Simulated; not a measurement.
# ²⁷Al NMR of the central transition in AlH₃ with one atom moved

Cell: a structure deposited in the COD, relaxed with PBE at fixed cell and then changed (atom 21 (H) moved by 0.10 Å).

```cif
data_structure
_symmetry_space_group_name_H-M 'P 1'
_symmetry_Int_Tables_number 1
_cell_length_a 5.3806
_cell_length_b 7.3555
_cell_length_c 5.7751
_cell_angle_alpha 90.000
_cell_angle_beta 90.000
_cell_angle_gamma 90.000
_cell_volume 228.56
loop_
_atom_site_label
_atom_site_type_symbol
_atom_site_fract_x
_atom_site_fract_y
_atom_site_fract_z
_atom_site_occupancy
Al1 Al 0.00000 0.00000 0.50000 1
Al2 Al 0.50000 0.50000 0.00000 1
Al3 Al 0.78891 0.08648 0.00000 1
Al4 Al 0.21109 0.91352 0.00000 1
Al5 Al 0.28891 0.41352 0.50000 1
Al6 Al 0.71109 0.58648 0.50000 1
H7 H 0.00000 0.50000 0.50000 1
H8 H 0.50000 0.00000 0.00000 1
H9 H 0.79656 0.08611 0.29878 1
H10 H 0.20344 0.91389 0.29878 1
H11 H 0.29656 0.41389 0.20122 1
H12 H 0.70344 0.58611 0.20122 1
H13 H 0.20344 0.91389 0.70122 1
H14 H 0.79656 0.08611 0.70122 1
H15 H 0.70344 0.58611 0.79878 1
H16 H 0.29656 0.41389 0.79878 1
H17 H 0.10091 0.13939 0.00000 1
H18 H 0.89909 0.86061 0.00000 1
H19 H 0.60091 0.36061 0.50000 1
H20 H 0.39909 0.63939 0.50000 1
H21 H 0.67874 0.30249 0.01732 1
H22 H 0.32126 0.69751 0.00000 1
H23 H 0.17874 0.19751 0.50000 1
H24 H 0.82126 0.80249 0.50000 1
```

Atom numbers follow the list; atoms alike are taken as one site, whose name carries the number of the first.

Computed with an electronic-structure code: DFT, PBE, plane waves and PAW, scalar-relativistic, 420 eV cutoff, Γ-centred 5×4×5 k-points, Fermi–Dirac smearing 0.02 eV.

²⁷Al has I = 5/2 and Q = 146.6 mb (Pyykkö 2018); at 18.8 T its Larmor frequency is ν₀ = 208.7 MHz. Only the quadrupole interaction is simulated: positions count from each site's isotropic chemical shift, and J coupling is left out, as are shift anisotropy and dipolar coupling, which fast spinning averages.

**Question.** Simulate the second-order pattern (fast magic-angle spinning, Gaussian broadening 0.01 kHz) of site Al2 (6 H at 1.72–1.75 Å).

**Answer.** The calculation gives C_Q = 3.43 MHz and η = 0.08, so ν_Q = 0.514 MHz and the centre of gravity lies at -1.62 ppm (-0.339 kHz).

offset (kHz), height and a bar:
```
  -0.8842          0 
  -0.8629          0 
  -0.8416          4 #
  -0.8203          5 #
  -0.7990          5 #
  -0.7777          5 #
  -0.7564          5 #
  -0.7351          5 ##
  -0.7138          5 ##
  -0.6925          6 ##
  -0.6712          6 ##
  -0.6499          6 ##
  -0.6286          6 ##
  -0.6073          6 ##
  -0.5859          6 ##
  -0.5646          7 ##
  -0.5433         38 ############
  -0.5220         73 ######################
  -0.5007         71 #####################
  -0.4794         50 ###############
  -0.4581         44 #############
  -0.4368         40 ############
  -0.4155         38 ###########
  -0.3942         37 ###########
  -0.3729         36 ###########
  -0.3516         36 ###########
  -0.3303         36 ###########
  -0.3089         36 ###########
  -0.2876         38 ###########
  -0.2663         39 ############
  -0.2450         41 ############
  -0.2237         44 #############
  -0.2024         48 ##############
  -0.1811         56 #################
  -0.1598         73 ######################
  -0.1385        100 ##############################
  -0.1172         70 #####################
  -0.0959         16 #####
  -0.0746          0 
  -0.0533          0
```

Time and hardware: the run behind this (24 atoms in its input) took 36 s of wall time on one thread of Intel Xeon Platinum 8488C (Sapphire Rapids), with a peak memory of 0.7 GiB. Launch command: `dft run input.yaml --threads 1 --pin off --max-ram 3072MiB --backend cpu --events-out ev --progress --plain --runs-dir out`. The host was shared, so the time is rough. The program was a development build.
